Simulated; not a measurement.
All numbers below come from an electronic-structure code, DFT PBE, scalar-relativistic, plane waves, PAW. Cutoff 420 eV, Γ-centred meshes of about 0.25 Å⁻¹ or finer for metals and 0.3 Å⁻¹ for insulators (2π included), Gaussian smearing. No spin polarisation.

All energies are static (0 K, no zero-point motion).

Two forms of Zr3AlN3 were relaxed alike.

A.

```xyz
7
Lattice="3.2654 0.0000 0.0000 -1.6327 2.8279 0.0000 0.0000 0.0000 9.9640" Properties=species:S:1:pos:R:3 pbc="T T T"
Zr    0.0000    1.8853    7.6835
Zr    0.0000    1.8853    2.2805
Zr    0.0000    0.0000    4.9820
Al    0.0000    0.0000    0.0000
N     0.0000    1.8853    0.0000
N     1.6327    0.9426    6.3601
N     1.6327    0.9426    3.6039
```

B.

```xyz
7
Lattice="3.2456 0.0000 0.0000 0.0000 3.2456 0.0000 0.0000 0.0000 8.4765" Properties=species:S:1:pos:R:3 pbc="T T T"
Zr    1.6228    1.6228    2.3444
Zr    1.6228    1.6228    6.1320
Zr    0.0000    0.0000    0.0000
Al    0.0000    0.0000    4.2382
N     0.0000    0.0000    2.2344
N     0.0000    0.0000    6.2421
N     1.6228    1.6228    0.0000
```

Task: Which form is favoured at zero pressure, and by what margin per atom?

Result: B is lower, by 70 meV/atom. A has space group P-6m2 (No. 187), 13.1 Å³/atom and no gap on its mesh; B has space group P4/mmm (No. 123), 12.8 Å³/atom and no gap. Counting N atoms around Al and Zr (those within 1.25 times the shortest such distance or 1.15 times the sum of covalent radii; a slash parts the counts of unlike sites), A has Zr 4/6, Al 3 and B has Zr 5/6, Al 2. The denser one is the lower, and pressure would at first widen the difference. Both come from trial cells of a structure search.

Trial moments fell under 0.15 μB along the way in P-6m2 and P4/mmm; another start might hold them. With atoms moved at random, A and B came back.

Wall time of the runs, where recorded: PBE single point (2 runs, 7 atoms), 14 to 15 s each on one thread; PBE cell relaxation (2 runs, 7 atoms), 77 s to 1.9 min each on one thread; PBE phonon run, 6.2 min on 3 threads. They ran on Arm Neoverse V2. Launch command of the longest: `dft run input.yaml --threads 3 --pin off --max-ram 7680MiB --backend cpu --events-out ev --progress --plain --runs-dir out`. Each time covers all that its run computed. The hosts were shared, so the times are rough. The program was a development build.
